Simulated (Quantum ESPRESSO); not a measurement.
# MgO (Periclase): modes at Γ and the response to a field, part 2 of 5

Which modes does MgO (Periclase) have at the zone centre?

Quantum ESPRESSO 7.5; DFT PBEsol, scalar-relativistic, plane waves, PseudoDojo norm-conserving pseudopotentials.

So far. Step 3 (Relaxing the cell and atoms): Little changed from the start: no atom moved by 0.005 Å and no cell edge by 0.1 %. Step 4 (Ground state): The cell stands at -0.014 GPa, close enough for phonons.

The database entry behind the starting cell differs from later determinations by our own check (about 0.1 % long), so it need not match the best structure at ambient conditions.

## 5. Zone-centre response

At q = 0 one unit cell holds all displacements; symmetry groups them into irreducible representations that are solved one by one. The response to a field gives ε∞ and the Born charges, which polar modes need.

ph.in

```
phonons
&inputph
   prefix = 'x'
   outdir = './tmp'
   fildyn = 'g.dyn'
   tr2_ph = 1.0d-18
   epsil = .true.
/
0.000000000000 0.000000000000 0.000000000000
```

On the command line:

```
OMP_NUM_THREADS=1 mpirun -n 4 ph.x -nk 4 -in ph.in > ph.out
```

The program printed:

```text
[banners, grids, parts of the stress and lines that vanish by symmetry left out]
[banner, memory and clock lines left out]
Program PHONON v.7.5

     ./tmp/x.save/

     IMPORTANT: XC functional enforced from input :
     Exchange-correlation= PBESOL
                           (   1   4  10   8   0   0   0)
     Any further DFT definition will be discarded
     Please, verify this is what you really want

     G-vector sticks info

     Reading collected, re-writing distributed wavefunctions in ./tmp/

     Number and degeneracy of irreps per q-point
       N         xq(1)         xq(2)         xq(3)   N irreps
       1   0.000000000   0.000000000   0.000000000       2
        3   3

     Calculation of q =    0.0000000   0.0000000   0.0000000

     phonons

     bravais-lattice index     =            0
     lattice parameter (alat)  =       5.6310  a.u.
     unit-cell volume          =     126.2531 (a.u.)^3
     number of atoms/cell      =            2
     number of atomic types    =            2
     kinetic-energy cut-off    =      92.0000  Ry
     charge density cut-off    =     368.0000  Ry
     convergence threshold     =      1.0E-18
     beta                      =       0.7000
     number of iterations used =            4
     Exchange-correlation= PBESOL
                           (   1   4  10   8   0   0   0)

     celldm(1)=    5.63100  celldm(2)=    0.00000  celldm(3)=    0.00000
     celldm(4)=    0.00000  celldm(5)=    0.00000  celldm(6)=    0.00000

     crystal axes: (cart. coord. in units of alat)
               a(1) = ( -0.7071  0.0000  0.7071 )
               a(2) = (  0.0000  0.7071  0.7071 )
               a(3) = ( -0.7071  0.7071  0.0000 )

     reciprocal axes: (cart. coord. in units 2 pi/alat)
               b(1) = ( -0.7071 -0.7071  0.7071 )
               b(2) = (  0.7071  0.7071  0.7071 )
               b(3) = ( -0.7071  0.7071 -0.7071 )

     Atoms inside the unit cell:

     Cartesian axes

     site n.  atom      mass           positions (alat units)
        1  Mg     24.3050   tau(    1) = (    0.00000    0.00000    0.00000  )
        2  O      15.9990   tau(    2) = (   -0.70711    0.70711    0.70711  )

     Computing dynamical matrix for
                    q = (   0.0000000   0.0000000   0.0000000 )

     49 Sym.Ops. (with q -> -q+G )

     G cutoff =  295.5694  (  15065 G-vectors)     FFT grid: ( 36, 36, 36)
     number of k points=    72
                       cart. coord. in units 2pi/alat
        k(    1) = (   0.0000000   0.0000000   0.0000000), wk =   0.0011574
        k(    2) = (  -0.0589256   0.0589256  -0.0589256), wk =   0.0092593
        k(    3) = (  -0.1178511   0.1178511  -0.1178511), wk =   0.0092593
        [... further k-points left out ...]

     PseudoPot. # 1 for Mg read from file:
     ./pseudo/Mg.upf
     Pseudo is Norm-conserving, Zval = 10.0
     Using radial grid of 1510 points,  4 beta functions with:
                l(1) =   0
                l(2) =   0
                l(3) =   1
                l(4) =   1

     PseudoPot. # 2 for O  read from file:
     ./pseudo/O.upf
     Pseudo is Norm-conserving + core correction, Zval =  6.0
     Using radial grid of  936 points,  5 beta functions with:
                l(1) =   0
                l(2) =   0
                l(3) =   1
                l(4) =   1
                l(5) =   2

     Mode symmetry, O_h (m-3m)  point group:

     Electric field:
     Dielectric constant
     Born effective charges as d Force / d E

     Atomic displacements:
     There are    2 irreducible representations

     Representation     1      3 modes -  To be done

     Representation     2      3 modes -  To be done

     Alpha used in Ewald sum =   2.8000

     Electric Fields Calculation

      iter #   1   av.it.:   6.1
      thresh= 1.000E-02 alpha_mix =  0.700 |ddv_scf|^2 =  2.091E-08

      iter #   2   av.it.:  11.5
      thresh= 1.446E-05 alpha_mix =  0.700 |ddv_scf|^2 =  8.394E-10

      iter #   3   av.it.:  10.9
      thresh= 2.897E-06 alpha_mix =  0.700 |ddv_scf|^2 =  5.153E-11

      iter #   4   av.it.:  10.8
      thresh= 7.179E-07 alpha_mix =  0.700 |ddv_scf|^2 =  4.845E-13

      iter #   5   av.it.:  11.7
      thresh= 6.961E-08 alpha_mix =  0.700 |ddv_scf|^2 =  5.683E-16

      iter #   6   av.it.:  11.9
      thresh= 2.384E-09 alpha_mix =  0.700 |ddv_scf|^2 =  1.153E-17

      iter #   7   av.it.:  11.3
      thresh= 3.396E-10 alpha_mix =  0.700 |ddv_scf|^2 =  2.422E-19

     End of electric fields calculation

          Dielectric constant in cartesian axis

          (       3.233679355      -0.000000000       0.000000000 )
          (      -0.000000000       3.233679355      -0.000000000 )
          (       0.000000000      -0.000000000       3.233679355 )

          Effective charges (d Force / dE) in cartesian axis without acoustic sum rule applied (asr)

           atom    1  Mg    Mean Z*:        1.98591
      Ex  (        1.98591       -0.00000        0.00000 )
      Ey  (       -0.00000        1.98591       -0.00000 )
      Ez  (        0.00000       -0.00000        1.98591 )
           atom    2  O     Mean Z*:       -1.98556
      Ex  (       -1.98556       -0.00000        0.00000 )
      Ey  (       -0.00000       -1.98556       -0.00000 )
      Ez  (        0.00000       -0.00000       -1.98556 )

          Effective charges Sum: Mean:        0.00035
              0.00035       -0.00000        0.00000
             -0.00000        0.00035       -0.00000
              0.00000       -0.00000        0.00035

          Effective charges (d Force / dE) in cartesian axis with asr applied:
           atom    1  Mg    Mean Z*:        1.98574
      E*x (        1.98574        0.00000       -0.00000 )
      E*y (        0.00000        1.98574       -0.00000 )
      E*z (        0.00000        0.00000        1.98574 )
           atom    2  O     Mean Z*:       -1.98574
      E*x (       -1.98574       -0.00000        0.00000 )
      E*y (       -0.00000       -1.98574        0.00000 )
      E*z (       -0.00000       -0.00000       -1.98574 )

     Representation #   1 modes #   1   2   3

     Self-consistent Calculation

      iter #   1   av.it.:   6.9
      thresh= 1.000E-02 alpha_mix =  0.700 |ddv_scf|^2 =  1.092E-06

      iter #   2   av.it.:  11.7
      thresh= 1.045E-04 alpha_mix =  0.700 |ddv_scf|^2 =  5.941E-09

      iter #   3   av.it.:  11.8
      thresh= 7.708E-06 alpha_mix =  0.700 |ddv_scf|^2 =  1.496E-10

      iter #   4   av.it.:  11.8
      thresh= 1.223E-06 alpha_mix =  0.700 |ddv_scf|^2 =  1.131E-12

      iter #   5   av.it.:  11.9
      thresh= 1.064E-07 alpha_mix =  0.700 |ddv_scf|^2 =  2.338E-15

      iter #   6   av.it.:  11.8
      thresh= 4.835E-09 alpha_mix =  0.700 |ddv_scf|^2 =  1.002E-16

      iter #   7   av.it.:  11.8
      thresh= 1.001E-09 alpha_mix =  0.700 |ddv_scf|^2 =  5.563E-19

     End of self-consistent calculation

     Convergence has been achieved

     Representation #   2 modes #   4   5   6

     Self-consistent Calculation

      iter #   1   av.it.:   8.0
      thresh= 1.000E-02 alpha_mix =  0.700 |ddv_scf|^2 =  4.167E-06

      iter #   2   av.it.:  11.9
      thresh= 2.041E-04 alpha_mix =  0.700 |ddv_scf|^2 =  2.304E-08

      iter #   3   av.it.:  12.5
      thresh= 1.518E-05 alpha_mix =  0.700 |ddv_scf|^2 =  4.707E-10

      iter #   4   av.it.:  11.7
      thresh= 2.170E-06 alpha_mix =  0.700 |ddv_scf|^2 =  3.356E-11

      iter #   5   av.it.:  11.4
      thresh= 5.793E-07 alpha_mix =  0.700 |ddv_scf|^2 =  7.264E-14

      iter #   6   av.it.:  12.4
      thresh= 2.695E-08 alpha_mix =  0.700 |ddv_scf|^2 =  1.691E-16

      iter #   7   av.it.:  11.6
      thresh= 1.300E-09 alpha_mix =  0.700 |ddv_scf|^2 =  1.378E-17

      iter #   8   av.it.:  12.2
      thresh= 3.712E-10 alpha_mix =  0.700 |ddv_scf|^2 =  4.022E-20

     End of self-consistent calculation

     Convergence has been achieved

     Number of q in the star =    1
     List of q in the star:
          1   0.000000000   0.000000000   0.000000000

          Dielectric constant in cartesian axis

          (       3.233679355      -0.000000000       0.000000000 )
          (      -0.000000000       3.233679355      -0.000000000 )
          (       0.000000000      -0.000000000       3.233679355 )

          Effective charges (d Force / dE) in cartesian axis without acoustic sum rule applied (asr)

           atom    1  Mg    Mean Z*:        1.98591
      Ex  (        1.98591       -0.00000        0.00000 )
      Ey  (       -0.00000        1.98591       -0.00000 )
      Ez  (        0.00000       -0.00000        1.98591 )
           atom    2  O     Mean Z*:       -1.98556
      Ex  (       -1.98556       -0.00000        0.00000 )
      Ey  (       -0.00000       -1.98556       -0.00000 )
      Ez  (        0.00000       -0.00000       -1.98556 )

          Effective charges Sum: Mean:        0.00035
              0.00035       -0.00000        0.00000
             -0.00000        0.00035       -0.00000
              0.00000       -0.00000        0.00035

          Effective charges (d Force / dE) in cartesian axis with asr applied:
           atom    1  Mg    Mean Z*:        1.98574
      E*x (        1.98574        0.00000       -0.00000 )
      E*y (        0.00000        1.98574       -0.00000 )
      E*z (        0.00000        0.00000        1.98574 )
           atom    2  O     Mean Z*:       -1.98574
      E*x (       -1.98574       -0.00000        0.00000 )
      E*y (       -0.00000       -1.98574        0.00000 )
      E*z (       -0.00000       -0.00000       -1.98574 )

     Diagonalizing the dynamical matrix

     q = (    0.000000000   0.000000000   0.000000000 )

 **************************************************************************
     freq (    1) =      -0.731011 [THz] =     -24.383892 [cm-1]
     freq (    2) =      -0.731011 [THz] =     -24.383892 [cm-1]
     freq (    3) =      -0.731011 [THz] =     -24.383892 [cm-1]
     freq (    4) =      11.548444 [THz] =     385.214614 [cm-1]
     freq (    5) =      11.548444 [THz] =     385.214614 [cm-1]
     freq (    6) =      11.548444 [THz] =     385.214614 [cm-1]
 **************************************************************************

     Mode symmetry, O_h (m-3m)  point group:

     freq (   1-   3) =        -24.4  [cm-1]   --> T_1u G_15  G_4- I
     freq (   4-   6) =        385.2  [cm-1]   --> T_1u G_15  G_4- I
```

Wall time 2.1 min (4 MPI ranks of Intel Xeon Platinum 8259CL at 2.50GHz (Skylake/Cascade Lake), shared host).

Numbers from this step:

```
miss of the charge sum rule                                       : 3.50e-4 e
largest acoustic frequency at the zone centre before the sum rule : -24.38 cm⁻¹
highest optical zone-centre mode (no LO-TO term)                  : 385.2 cm⁻¹
lowest optical zone-centre mode                                   : 385.2 cm⁻¹
mean high-frequency dielectric constant                           : 3.234
largest Born charge in size (third of the trace)                  : 1.986 e
```

Born charge (rows field, columns displacement), before the sum rule (e), principal values of the symmetric part by kind of site:

```
atom  atoms with these values    low  middle   high   mean
 Mg1                        1   1.99    1.99   1.99   1.99
  O2                        1  -1.99   -1.99  -1.99  -1.99
```

In full for O2:

```
-1.99  0.00  0.00
 0.00 -1.99  0.00
 0.00  0.00 -1.99
```

High-frequency dielectric tensor:

```
3.23 0.00 0.00
0.00 3.23 0.00
0.00 0.00 3.23
```

The acoustic modes at Γ come out as far as 24.4 cm⁻¹ from zero, where they should vanish, a sizeable error of basis and grid or of the response kernel of this functional; the Born charges miss their sum rule by 3.5e-4 e, which is good.

## 6. Zone-centre analysis

A rigid shift of the crystal must cost nothing, but grids and finite bases break this; the acoustic sum rule is imposed before the matrix is diagonalised again. With Born charges the intensities follow, and the static dielectric tensor.

dynmat.in

```
&input
   fildyn = 'g.dyn'
   asr = 'simple'
   fileig = 'dynmat.eig'
   lperm = .true.
/
```

On the command line:

```
dynmat.x -in dynmat.in > dynmat.out
```

The program printed:

```text
[banner, memory and clock lines left out]
Program DYNMAT v.7.5

     Reading Dynamical Matrix from file g.dyn
     ...Force constants read
     ...epsilon and Z* read
     A direction for q was not specified:TO-LO splitting will be absent

     Polarizability (A^3 units)
     multiply by 0.573211 for Clausius-Mossotti correction
         3.325497   -0.000000    0.000000
        -0.000000    3.325497   -0.000000
         0.000000   -0.000000    3.325497

     IR activities are in (D/A)^2/amu units

# mode   [cm-1]    [THz]      IR
    1     -0.00   -0.0000    0.0000
    2     -0.00   -0.0000    0.0000
    3     -0.00   -0.0000    0.0000
    4    386.66   11.5918    9.4291
    5    386.66   11.5918    9.4291
    6    386.66   11.5918    9.4291

Electronic dielectric permittivity tensor (relative, adimensional)
         3.233679   -0.000000    0.000000
        -0.000000    3.233679   -0.000000
         0.000000   -0.000000    3.233679

 ... with zone-center polar mode contributions
        10.423489    0.000000    0.000000
         0.000000   10.423489    0.000000
         0.000000    0.000000   10.423489
```

Run time: 0.65 s. Hardware: 1 thread.

Read from the output:

- highest optical zone-centre mode (no LO-TO term): 386.7 cm⁻¹
- lowest optical zone-centre mode: 386.7 cm⁻¹
- mean static dielectric constant: 10.42

Unit eigenvectors of the mass-weighted matrix after the sum rule; no LO-TO term. Modes at Γ, with each element's share of the kinetic energy:

```
mode  frequency (cm⁻¹)  symmetry  Mg %  O %
   1               0.0  acoustic    60   40
   2               0.0  acoustic    60   40
   3               0.0  acoustic    60   40
   4             386.7       T1u    40   60
   5             386.7       T1u    40   60
   6             386.7       T1u    40   60
```

Displacements in mode 5 (386.7 cm⁻¹), the largest set to 1:
```
Mg1  0.00  0.00 -0.66
O2   0.00  0.00  1.00
```

Degenerate modes summed, no LO-TO term. Infrared lines, with heights relative to the strongest:

```
position (cm⁻¹)  lines merged  label  IR intensity, relative
            387             3    T1u                     100
```

Static dielectric tensor (ions relaxed, fixed cell):

```
10.42  0.00  0.00
 0.00 10.42  0.00
 0.00  0.00 10.42
```

The rule also moves an optical mode by 1.5 cm⁻¹.

[end of part 2 of 5]

[Host names and launcher messages were left out of these logs when they were recorded.]

[Logs are printed without paths, hosts, clocks, repeated set-up lines and the standing remarks that a program may print on its own settings, such as how far it seeks lower states.]

[Hosts, paths, dates, database ids (printed as entryN), source tags and the programs' standing remarks are cut or masked in the printed files.]
